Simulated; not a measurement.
Input

```yaml
crystal:
  lattice:
    - [-1.7752869173, 1.7752869173, 1.7752869173]
    - [1.7752869173, -1.7752869173, 1.7752869173]
    - [1.7752869173, 1.7752869173, -1.7752869173]
  atoms:
    - { symbol: Hf, position: [0.0, 0.0, 0.0] }
hamiltonian:
  xc: blyp
  pseudopotentials:
    kind: paw
    paw:
      Hf: "pseudopotentials/Hf.paw"
basis:
  ecutwfc: 420
  fft_grid_basis: typed
kpoints:
  mp_grid: { grid: [12, 12, 12], shift: [0, 0, 0] }
magnetization:
  spin_polarized: false
scf:
  occupations: { method: fermi_dirac, width: 0.1 }
relax:
  max_steps: 60
  f_tol: 0.01
  cell: {}
```

Output

```
Engine: dft, aarch64-unknown-linux-gnu
Pseudopotentials: kind: paw
Pseudopotential: Hf, paw, valence charge 26, recommended cutoff 420 eV (normal) 
Functional definition: BLYP
  parameter beta = 0.0042
  parameter a = 0.04918
  parameter b = 0.132
  parameter c = 0.2533
  parameter d = 0.349
  exchange = b88_x(beta = beta)
  correlation = lyp_c(a = a, b = b, c = c, d = d)
Crystal: 1 atoms, lattice volume = 22.380 Å³
Basis set: ecut = 420 eV, 429 PW (Γ), exchange–correlation on 48×48×48 points (8 copies of the dense FFT grid, shifted against one another)
Bands: 17, of which v1, the nominal top of the filled ones, is band 13 counted from 1 (12 counted from 0)
Symmetry: 48 space group operations
Space group: Im-3m (ITA 229), of the structure as read, at distance tolerance 2.8e-5 Å
k-points: 72 of 1728
Non-local potential: Hf, projectors of the file, l = 0: 3, l = 1: 2, l = 2: 2, l = 3: 3
PAW form: soft (Blöchl's): semilocal exchange-correlation on the pseudo side does not see the compensation charge
PAW frozen core: Hf, regenerated for the run's functional, and the local potential with it (the file was generated under x = pbe(κ = 0.804, μ = 0.2195149727645171), c = pbe(β = 0.06672455060314922))
PAW one-centre angular grid: Hf, 590 points (default); XC on 64 Gauss nodes
Initial density: superposition of atomic densities (neutral atoms: chi_scale 0, normalization atom), corrected by the library's trained network
Initial wavefunctions: pseudopotential atomic-orbital guess
Functional: x = b88, c = lyp
SCF iter   1: F=—  HF=-15744.866242 eV  |F-HF|=—  |Δ(HF+E_count)|=         —  Δρ=8.12e-3  dr2=1.15e-2  ethr=1.77e-3  ⟨swp⟩=4.8  Hψ=5153  notcnv=0
SCF iter   2: F=—  HF=-15744.864650 eV  |F-HF|=—  |Δ(HF+E_count)|=   1.59e-3  Δρ=5.24e-3  dr2=5.88e-3  ethr=4.44e-5  ⟨swp⟩=1.1  Hψ=1829  notcnv=0
SCF iter   3: F=—  HF=-15744.864719 eV  |F-HF|=—  |Δ(HF+E_count)|=   6.94e-5  Δρ=1.76e-3  dr2=4.93e-4  ethr=2.26e-5  ⟨swp⟩=2.0  Hψ=1869  notcnv=0
SCF iter   4: F=—  HF=-15744.864225 eV  |F-HF|=—  |Δ(HF+E_count)|=   4.94e-4  Δρ=5.05e-4  dr2=2.48e-5  ethr=1.90e-6  ⟨swp⟩=2.4  Hψ=2424  notcnv=0
SCF iter   5: F=—  HF=-15744.864231 eV  |F-HF|=—  |Δ(HF+E_count)|=   5.23e-6  Δρ=1.39e-4  dr2=1.85e-6  ethr=9.53e-8  ⟨swp⟩=2.0  Hψ=2240  notcnv=0
...
SCF 4 converged in 4 iterations: F = -15744.867796 eV  dr2 = 6.03e-10
relax step   4: F+E_penalty+E_count = -15744.86779552 eV  Δ(F+E_penalty+E_count) = -6.469e-6 eV  max|allowed force component| = 0.000e0 eV/Å  Δτ_max = 0.0000 Å  P = +0.003 GPa  Ω = 22.903 Å³  energy of the carried Pulay correction = -9.489e-5 eV  (4 SCF iters, dr2 threshold 1.14e-8 eV, accepted)
Initial wavefunctions: pseudopotential atomic-orbital guess (no wavefunctions were taken with the density)
iter 1 solved again at ethr=4.82e-10 eV; its pass at ethr=3.10e-3 eV (dr2=1.25e-7 eV) is discarded
SCF iter   1: F=—  HF=-15744.867892 eV  |F-HF|=—  |Δ(HF+E_count)|=         —  Δρ=2.64e-5  dr2=2.08e-8  ethr=4.82e-10  ⟨swp⟩=4.4  Hψ=10060  notcnv=0
SCF iter   2: F=—  HF=-15744.867892 eV  |F-HF|=—  |Δ(HF+E_count)|=   7.24e-7  Δρ=1.69e-5  dr2=2.74e-8  ethr=8.00e-11  ⟨swp⟩=3.0  Hψ=2668  notcnv=0
SCF iter   3: F=—  HF=-15744.867892 eV  |F-HF|=—  |Δ(HF+E_count)|=   9.27e-9  Δρ=1.01e-5  dr2=7.52e-9  ethr=8.00e-11  ⟨swp⟩=2.0  Hψ=2075  notcnv=0
SCF iter   4: F=—  HF=-15744.867892 eV  |F-HF|=—  |Δ(HF+E_count)|=   1.49e-8  Δρ=7.16e-7  dr2=1.08e-10  ethr=2.89e-11  ⟨swp⟩=2.0  Hψ=2131  notcnv=0
SCF iter   5: F=—  HF=-15744.867892 eV  |F-HF|=—  |Δ(HF+E_count)|=  1.60e-10  Δρ=2.28e-7  dr2=6.31e-12  ethr=1.00e-12  ⟨swp⟩=4.7  Hψ=6851  notcnv=0
SCF iter   6: F=-15744.867892 eV  HF=-15744.867892 eV  |F-HF|=0.00e0  |Δ(HF+E_count)|=  7.28e-12  Δρ=4.01e-8  dr2=2.21e-13  ethr=1.00e-12  ⟨swp⟩=5.8  Hψ=5599  notcnv=0
SCF 5 converged in 6 iterations: F = -15744.867892 eV  dr2 = 2.21e-13
relax step   5: F+E_penalty+E_count = -15744.86789162 eV  Δ(F+E_penalty+E_count) = -9.610e-5 eV  max|allowed force component| = 0.000e0 eV/Å  Δτ_max = 0.0000 Å  P = +0.003 GPa  Ω = 22.903 Å³  stress off target by 3.39e-3 GPa  SCF on the basis re-selected at this cell (its energy is not comparable with the rows above)  (6 SCF iters)
basis re-selected at this cell: Δ(F+E_penalty+E_count) = -9.610e-5 eV, ΔP = +0.001 GPa vs the last step (what re-selecting the basis moved, of the pressure what is left beyond the Pulay correction that the steps carried, after the strain that the cell walked since its last selection, with what the two solves' SCF thresholds leave and, on support functions, any second-order correction that the steps lacked; it is no measure of the basis error at this ecutwfc). This SCF's stress stands 3.39e-3 GPa from its target on what of the cell is left free (relax.cell.stress_tol is 5.00e-2 GPa) and its largest allowed force component is 0.00e0 eV/Å (relax.f_tol is 1.00e-2 eV/Å): within both
SCF converged after 6 iterations
Free energy (F): -15744.867892 eV
Harris-Foulkes:  -15744.867892 eV  (|F-HF|=0.00e0)
Internal energy: -15744.802679 eV  (E = F + TS)
E sigma→0 (E₀):  -15744.835285 eV
Entropy (-TS):   -0.065213 eV (-65.213 meV/atom)
Fermi energy:    19.554273 eV
--- Per-component energies (eV) ---
  E_band       = 34.425509
  E_kinetic    = 424.871050
  E_local      = -5133.294758  (includes V_loc(G=0)·N_el)
  E_nonlocal   = -1246.114247
  E_hartree    = 2412.309197
  E_xc         = -297.348533
  E_vxc        = -261.382038  (∫ρ·V_xc dr)
  E_paw        = -6954.919581  (= ΣΔE_a)
  E_vpaw       = 1425.727124  (= ΣTr[D̂ρ^β])
  E_aug_tail   = -0.000001  (compensation charges beyond the density's cutoff)
  E_ewald      = -4950.387438
  E_core_change = 0.081632  (= ΣΔE_core)
  E_smearing   = -0.065213  (= −TS)
  E_closure    = -0.000000  (closes the sum)
  Σ components = -15744.867892   (vs F -15744.867892, Δ=0.00e0)
--- Forces (eV/Å), atoms counted from 1 ---
  atom   1  Hf     0.00000000     0.00000000     0.00000000
  max |Σ_I F_I| component: 2.63e-30 eV/Å
--- Stress (GPa, compression-positive) ---
        0.003386       0.000000       0.000000
       -0.000000       0.003386       0.000000
        0.000000       0.000000       0.003386
  P = ⅓ Tr σ = 0.0034 GPa (0.034 kbar)
--- Relaxed structure (4 steps of the walk, 4 accepted, 1 SCFs on fresh bases) ---
  F+E_penalty+E_count = -15744.86789162 eV   max|allowed force component| = 0.000e0 eV/Å   (the final SCF, on the basis selected at the relaxed cell)
  cell:  # Å, volume = 22.9028 Å³
    - [-1.7889954254448068, 1.7889954254448068, 1.7889954254448068]
    - [1.7889954254448068, -1.7889954254448068, 1.7889954254448068]
    - [1.7889954254448068, 1.7889954254448068, -1.7889954254448068]
  atoms:
    - { symbol: Hf, position: [0.0, 0.0, 0.0] }
```

Run time: the BLYP relaxation behind this took 4 s of wall time on 2 threads (processor not recorded). The program was a development build.
